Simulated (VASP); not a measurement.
**CaF2 (strained fluorite): a r²SCAN single-point calculation in VASP**

INCAR

```
LREAL = .FALSE.
IBRION = -1
LASPH = .TRUE.
NBANDS = 19
EDIFF = 1E-7
ALGO = Normal
NSW = 0
METAGGA = R2SCAN
ISMEAR = 0
ISIF = 2
NELM = 120
LWAVE = .FALSE.
SIGMA = 0.01
ENCUT = 520
PREC = Accurate
LCHARG = .FALSE.
```

KPOINTS

```
KPOINTS created by Atomic Simulation Environment
0
Gamma
8 8 8
0 0 0
```

KPOINTS_OPT

```
special points
6
Reciprocal
0.0000000000 0.0000000000 0.0000000000 1
0.5000000000 0.0000000000 0.5000000000 1
0.6250000000 0.2500000000 0.6250000000 1
0.3750000000 0.3750000000 0.7500000000 1
0.5000000000 0.5000000000 0.5000000000 1
0.5000000000 0.2500000000 0.7500000000 1
```

POSCAR

```
Ca F
 1.0000000000000000
     0.1116851193000000    2.7496903036000000    2.7496903036000000
     2.7496903036000000    0.1116851193000000    2.7496903036000000
     2.7496903036000000    2.7496903036000000    0.1116851193000000
 Ca  F
   1   2
Cartesian
 -0.0000000000000000 -0.0000000000000000  0.0000000000000000
  1.3889618673809778  1.3889618673809778  1.3889618673809780
  4.2221038591190219  4.2221038591190219  4.2221038591190219
```

VASP ran with the recommended PBE PAW datasets (24 valence electrons in the cell).

Command

```
mpirun -np 1 vasp_std
```

OSZICAR

```
N       E                     dE             d eps       ncg     rms          rms(c)
DAV:   1     0.206998759986E+03    0.20700E+03   -0.13882E+04  2470   0.132E+03
DAV:   2    -0.224602787885E+02   -0.22946E+03   -0.22155E+03  2869   0.361E+02
DAV:   3    -0.333286808230E+02   -0.10868E+02   -0.10809E+02  2857   0.837E+01
DAV:   4    -0.337357384609E+02   -0.40706E+00   -0.40548E+00  3956   0.126E+01
DAV:   5    -0.337380771248E+02   -0.23387E-02   -0.23381E-02  2796   0.109E+00    0.700E+00
DAV:   6    -0.258863193228E+02    0.78518E+01   -0.26158E+00  2961   0.151E+01    0.302E+00
DAV:   7    -0.259070394479E+02   -0.20720E-01   -0.10062E+00  2875   0.721E+00    0.202E+00
DAV:   8    -0.259426728481E+02   -0.35633E-01   -0.51022E-01  2560   0.590E+00    0.137E+00
DAV:   9    -0.259058033937E+02    0.36869E-01   -0.19410E-01  2692   0.338E+00    0.114E-01
DAV:  10    -0.259059017758E+02   -0.98382E-04   -0.50649E-03  2828   0.732E-01    0.127E-01
DAV:  11    -0.259058988422E+02    0.29336E-05   -0.22702E-03  2575   0.365E-01    0.481E-02
DAV:  12    -0.259058602979E+02    0.38544E-04   -0.14735E-04  2868   0.101E-01    0.115E-02
DAV:  13    -0.259058560655E+02    0.42324E-05   -0.21901E-05  2686   0.356E-02    0.362E-03
DAV:  14    -0.259058559677E+02    0.97819E-07   -0.54593E-07  2944   0.674E-03
   1 F= -.25905856E+02 E0= -.25905856E+02  d E =-.252713E-45
       N       E                     dE             ncg
DAV:   1     0.230970069840E+04   -0.48747E+04      228
DAV:   2     0.972691016877E+03   -0.13370E+04      276
DAV:   3     0.916456115790E+03   -0.56235E+02      252
DAV:   4     0.914462077834E+03   -0.19940E+01      380
DAV:   5     0.914454051773E+03   -0.80261E-02      243
DAV:   6     0.914453918442E+03   -0.13333E-03      345
DAV:   7     0.914453917533E+03   -0.90891E-06      263
DAV:   8     0.914453917516E+03   -0.17080E-07      172
```

From OUTCAR

```
k-points           NKPTS =     65   k-points in BZ     NKDIM =     65   number of bands    NBANDS=     19

   NELECT =      24.0000    total number of electrons

   dimension x,y,z NGX =    30 NGY =   30 NGZ =   30
   dimension x,y,z NGXF=    60 NGYF=   60 NGZF=   60

  energy-cutoff  :      520.00
  volume of cell :       39.05
      direct lattice vectors                 reciprocal lattice vectors
     0.111685119  2.749690304  2.749690304    -0.193309787  0.185764525  0.185764525
     2.749690304  0.111685119  2.749690304     0.185764525 -0.193309787  0.185764525
     2.749690304  2.749690304  0.111685119     0.185764525  0.185764525 -0.193309787

 k-points in reciprocal lattice and weights: KPOINTS created by Atomic Simulation Env
   0.00000000  0.00000000  0.00000000       0.002
   0.12500000  0.00000000 -0.00000000       0.012
   0.25000000  0.00000000 -0.00000000       0.012
   0.37500000 -0.00000000 -0.00000000       0.012
   0.50000000  0.00000000 -0.00000000       0.006
   0.12500000  0.12500000 -0.00000000       0.012
   0.25000000  0.12500000 -0.00000000       0.023
   0.37500000  0.12500000 -0.00000000       0.023
   ...

 E-fermi :  -1.2192

 k-point     1 :       0.0000    0.0000    0.0000
  band No.  band energies     occupation
      1     -38.3584      2.00000
      2     -22.4813      2.00000
      3     -21.6899      2.00000
      4     -18.4164      2.00000
      5     -18.4164      2.00000
      6     -18.4045      2.00000
      7      -3.6256      2.00000
      8      -3.5032      2.00000
      9      -3.5032      2.00000
     10      -1.6027      2.00000
     11      -1.6027      2.00000
     12      -1.5281      2.00000
     13       6.8902      0.00000
     14       8.8560      0.00000
     15       8.8560      0.00000
     16      10.9850      0.00000
     17      11.2664      0.00000
     18      11.2664      0.00000
     19      15.9848      0.00000

 k-point     2 :       0.1250    0.0000   -0.0000
  band No.  band energies     occupation
      1     -38.3516      2.00000
      2     -22.5172      2.00000
      3     -21.7260      2.00000
      4     -18.4257      2.00000
      5     -18.4153      2.00000
      6     -18.3568      2.00000
      7      -3.5349      2.00000
      8      -3.4331      2.00000
      9      -3.3696      2.00000
     10      -1.7861      2.00000
     11      -1.6700      2.00000
     12      -1.6163      2.00000
     13       7.3012      0.00000
     14       8.8525      0.00000
     15       8.9204      0.00000
     16      10.9272      0.00000
     17      11.1190      0.00000
     18      11.2345      0.00000
     19      16.1417      0.00000

 k-point     3 :       0.2500    0.0000   -0.0000
  band No.  band energies     occupation
      1     -38.3350      2.00000
      2     -22.5733      2.00000
      3     -21.8517      2.00000
      4     -18.4482      2.00000
      5     -18.4395      2.00000
      6     -18.2029      2.00000
      7      -3.3128      2.00000
      8      -3.2562      2.00000
      9      -3.0415      2.00000
     10      -2.1778      2.00000
     11      -1.8336      2.00000
     12      -1.8330      2.00000
     13       8.2092      0.00000
     14       8.8556      0.00000
     15       9.0732      0.00000
     16      10.7840      0.00000
     17      10.9062      0.00000
     18      11.1566      0.00000
     19      15.1046      0.00000

 k-point     4 :       0.3750   -0.0000   -0.0000
  band No.  band energies     occupation
      1     -38.3183      2.00000
      2     -22.5768      2.00000
      3     -22.0358      2.00000
      4     -18.4705      2.00000
      5     -18.4623      2.00000
      6     -18.0371      2.00000
      7      -3.0628      2.00000
      8      -3.0413      2.00000
      9      -2.7333      2.00000
     10      -2.5039      2.00000
     11      -2.0918      2.00000
     12      -2.0049      2.00000
     13       8.8724      0.00000
     14       9.0714      0.00000
     15       9.2221      0.00000
     16      10.6032      0.00000
     17      10.7568      0.00000
     18      11.0780      0.00000
     19      14.3238      0.00000

 k-point     5 :       0.5000    0.0000   -0.0000
  band No.  band energies     occupation
      1     -38.3114      2.00000
      2     -22.5515      2.00000
      3     -22.1400      2.00000
      4     -18.4797      2.00000
      5     -18.4714      2.00000
      6     -17.9658      2.00000
      7      -2.9741      2.00000
      8      -2.8826      2.00000
      9      -2.6398      2.00000
     10      -2.6082      2.00000
     11      -2.2320      2.00000
     12      -2.0819      2.00000
     13       8.8827      0.00000
     14       9.2825      0.00000
     15       9.6779      0.00000
     16      10.1903      0.00000
     17      10.6779      0.00000
     18      11.0454      0.00000
     19      14.2443      0.00000

 k-point     6 :       0.1250    0.1250   -0.0000
  band No.  band energies     occupation
      1     -38.3499      2.00000
      2     -22.5286      2.00000
      3     -21.7359      2.00000
      4     -18.4341      2.00000
      5     -18.4297      2.00000
      6     -18.3192      2.00000
      7      -3.5380      2.00000
      8      -3.4514      2.00000
      9      -3.2505      2.00000
     10      -2.0363      2.00000
     11      -1.5924      2.00000
     12      -1.5395      2.00000
     13       7.4253      0.00000
     14       8.8025      0.00000
     15       8.9867      0.00000
     16      10.8487      0.00000
     17      11.1243      0.00000
     18      11.1886      0.00000
     19      16.0924      0.00000

 k-point     7 :       0.2500    0.1250   -0.0000
  band No.  band energies     occupation
      1     -38.3371      2.00000
      2     -22.5784      2.00000
      3     -21.8278      2.00000
      4     -18.4620      2.00000
      5     -18.4197      2.00000
      6     -18.2161      2.00000
      7      -3.4140      2.00000
      8      -3.3334      2.00000
      9      -2.8984      2.00000
     10      -2.4648      2.00000
     11      -1.6943      2.00000
     12      -1.6124      2.00000
     13       8.0800      0.00000
     14       8.8602      0.00000
     15       9.1201      0.00000
     16      10.6377      0.00000
     17      10.9495      0.00000
     18      11.1593      0.00000
     19      15.7422      0.00000

 k-point     8 :       0.3750    0.1250   -0.0000
  band No.  band energies     occupation
      1     -38.3204      2.00000
      2     -22.5845      2.00000
      3     -22.0120      2.00000
      4     -18.4820      2.00000
      5     -18.3998      2.00000
      6     -18.0933      2.00000
      7      -3.2067      2.00000
      8      -3.1881      2.00000
      9      -2.8043      2.00000
     10      -2.4747      2.00000
     11      -1.8982      2.00000
     12      -1.8098      2.00000
     13       8.4530      0.00000
     14       9.1098      0.00000
     15       9.4108      0.00000
     16      10.4417      0.00000
     17      10.8399      0.00000
     18      11.2532      0.00000
     19      14.8172      0.00000

 k-point     9 :       0.5000    0.1250   -0.0000
  band No.  band energies     occupation
      1     -38.3098      2.00000
      2     -22.5327      2.00000
      3     -22.1850      2.00000
      4     -18.4854      2.00000
      5     -18.4005      2.00000
      6     -18.0091      2.00000
      7      -3.1881      2.00000
      8      -2.9543      2.00000
      9      -2.8961      2.00000
     10      -2.2569      2.00000
     11      -2.0997      2.00000
     12      -1.9497      2.00000
     13       8.6220      0.00000
     14       9.1148      0.00000
     15       9.6884      0.00000
     16      10.3739      0.00000
     17      10.7792      0.00000
     18      11.3952      0.00000
     19      14.4292      0.00000

 k-point    10 :      -0.3750    0.1250   -0.0000
  band No.  band energies     occupation
      1     -38.3114      2.00000
      2     -22.5564      2.00000
      3     -22.1360      2.00000
      4     -18.4725      2.00000
      5     -18.4149      2.00000
      6     -18.0295      2.00000
      7      -3.2560      2.00000
      8      -2.8691      2.00000
      9      -2.7595      2.00000
     10      -2.4171      2.00000
     11      -2.2703      2.00000
     12      -1.7913      2.00000
     13       8.6578      0.00000
     14       8.9996      0.00000
     15       9.6751      0.00000
     16      10.4610      0.00000
     17      10.7709      0.00000
     18      11.3833      0.00000
     19      14.4655      0.00000

 ...

  Total        0.9153277      0.9153277      0.9153277     -0.4013357     -0.4013357     -0.4013357
  in kB       37.5569679     37.5569679     37.5569679    -16.4672747    -16.4672747    -16.4672747
  external PRESSURE =      37.5569679 kB  Pullay stress =       0.0000000 kB

 POSITION                                       TOTAL-FORCE (eV/Angst)
 -----------------------------------------------------------------------------------
      0.00000      0.00000      0.00000        -0.000000      0.000000      0.000000
      1.38896      1.38896      1.38896        -0.017772     -0.017772     -0.017772
      4.22210      4.22210      4.22210         0.017772      0.017772      0.017772
 -----------------------------------------------------------------------------------
    total drift:                               -0.000000     -0.000000     -0.000000

  FREE ENERGIE OF THE ION-ELECTRON SYSTEM (eV)
  ---------------------------------------------------
  free  energy   TOTEN  =       -25.9058559677 eV

  energy  without entropy=      -25.9058559677  energy(sigma->0) =      -25.90585597
```

The gap between bands v and c is 8.21 eV and the least direct gap is 8.42 eV. The pressure is 3.8 GPa and the largest force is 0.03 eV/Å.

Band v is the last that the valence electrons fill when counted band by band, and c is the next.

The run took about 99 s on one core of a shared host (Intel Xeon 6975P-C) and held 0.21 GiB at most.
